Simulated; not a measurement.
A generator proposed this cell of Al2InSb3.

```cif
data_structure
_symmetry_space_group_name_H-M 'Pmm2'
_symmetry_Int_Tables_number 25
_cell_length_a 2.8943
_cell_length_b 5.5704
_cell_length_c 9.1200
_cell_angle_alpha 90.000
_cell_angle_beta 90.000
_cell_angle_gamma 90.000
_cell_volume 147.03
loop_
_atom_site_label
_atom_site_type_symbol
_atom_site_symmetry_multiplicity
_atom_site_Wyckoff_symbol
_atom_site_fract_x
_atom_site_fract_y
_atom_site_fract_z
_atom_site_occupancy
Al1 Al 1 a 0.00000 0.00000 0.33333 1
Al2 Al 1 a 0.00000 0.00000 0.66667 1
In1 In 1 a 0.00000 0.00000 0.00000 1
Sb1 Sb 1 b 0.00000 0.50000 0.25000 1
Sb2 Sb 1 b 0.00000 0.50000 0.58333 1
Sb3 Sb 1 b 0.00000 0.50000 0.91667 1
```

These are results of DFT PBE, scalar-relativistic, plane waves, PAW, not measurements. Cutoff 420 eV; k points 6×4×2 on the computed 6-atom cell (Γ-centred); Gaussian smearing, width 0.10 eV; no spin polarisation.

The zero of energy is the elements' standard structures at the same level; no fitted shifts are applied.

**Question.** What does a single point on this coarse mesh give?

**Answer.** The pressure is 5.5 GPa (the mean over three directions, positive in compression), the largest force is 0.35 eV/Å, and the energy is +0.24 eV/atom against the elements. The shortest distance is 2.89 Å.

**Question.** Is it a good guess?

**Answer.** A fair one: relaxing gains under 0.1 eV/atom (the start's value is from the coarse mesh, so the gain is rough) in 15 ionic steps and ends at +0.19 eV/atom on the finer mesh. The symmetry stays Pmm2 (No. 25). The volume per atom grows by 10.0 %, from 24.5 to 27.0 Å³. The shortest distance goes from 2.89 Å (Al–Sb and In–Sb) to 2.80 Å (Al–Al). Conventional cell: a = 3.015 Å, b = 5.931 Å, c = 9.045 Å. Around Al on its first site lie 1 Al at 2.80 Å, 2 Sb at 2.97 Å, 2 Al at 3.01 Å and 1 In at 3.08 Å; In is surrounded by 2 Sb at 2.97 Å, 2 In at 3.01 Å and 2 Al at 3.08–3.17 Å; around Sb on its first site lie 2 Al at 2.97 Å and 4 Sb at 3.01–3.02 Å; 3 more sites not described.

The last run used a 12×6×4 mesh (in the run's order of axes) for its 6-atom cell and Gaussian smearing of 0.10 eV. These runs have no spin–orbit coupling, which can matter for Sb. The relaxation can't lower the symmetry of the start, and the grade says only how near the guess is to its own end. Symmetry constrained the relaxation, so the result can be a saddle point. Another cell of Al2InSb3 relaxed alike, in P3m1, lies 0.33 eV/atom lower, so this cell isn't the stable form at this level.

Wall-clock times with 6 atoms in the input, where recorded: PBE single point, 38 s; PBE cell relaxation (3 runs), 5.9 to 9.6 min each. They ran on one thread of Intel Xeon at 2.5 GHz (Skylake/Cascade Lake). Launch command: `dft run input.yaml --threads 1 --pin off --max-ram 2560MiB --backend cpu --events-out ev --progress --plain --runs-dir out`. Each time covers all that its run computed. The hosts were shared, so the times are rough. The program was a development build.
